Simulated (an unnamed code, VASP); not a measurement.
AlN: VASP beside the unnamed code

```xyz
2
Lattice="0.0000 2.0354 2.0354 2.0354 0.0000 2.0354 2.0354 2.0354 0.0000" Properties=species:S:1:pos:R:3 pbc="T T T"
Al    0.0000    0.0000    0.0000
N     2.0354    2.0354    2.0354
```

Alike in both runs: functional PBE; k mesh 10 × 10 × 10; occupations gaussian, width 0.02 eV; no spin polarisation.

The unnamed code relaxed the structure, and its values are those at the end. VASP's run is a single point on that final structure, the one shown.

```csv
,VASP,unnamed code
version,VASP 6.6.1,unnamed code
potentials or method,"VASP PAW PBE potentials, release 64 (Al, N)","scalar-relativistic, plane waves, PAW"
plane-wave cutoff (eV),520,420
valence electrons in the cell,8,8
```

|  | VASP | unnamed code | unnamed code less VASP |
| --- | --- | --- | --- |
| gap on the k mesh at the Fermi level (eV) | 4.41 | 4.43 | +0.022 |
| least direct gap on the mesh (eV) | 5.39 | 5.38 | -0.010 |
| pressure (GPa) | -0.3 | 0.0 | +0.27 |

A k mesh can miss the band edges. PBE gaps usually lie below the measured ones, often by a third to a half.

Cost of the runs:

- unnamed code: 1.4 s of wall time on 1 thread of an Arm Neoverse V1, started by `dft run input.yaml --threads 1 --pin off --max-ram 2048MiB --backend cpu --events-out ev --progress --plain --runs-dir out`.

Each time is that of a single run on a shared host, so it is rough. The unnamed code's time covers its whole relaxation, of 2 steps. The unnamed code was a development build. These times show the scale of the cost.
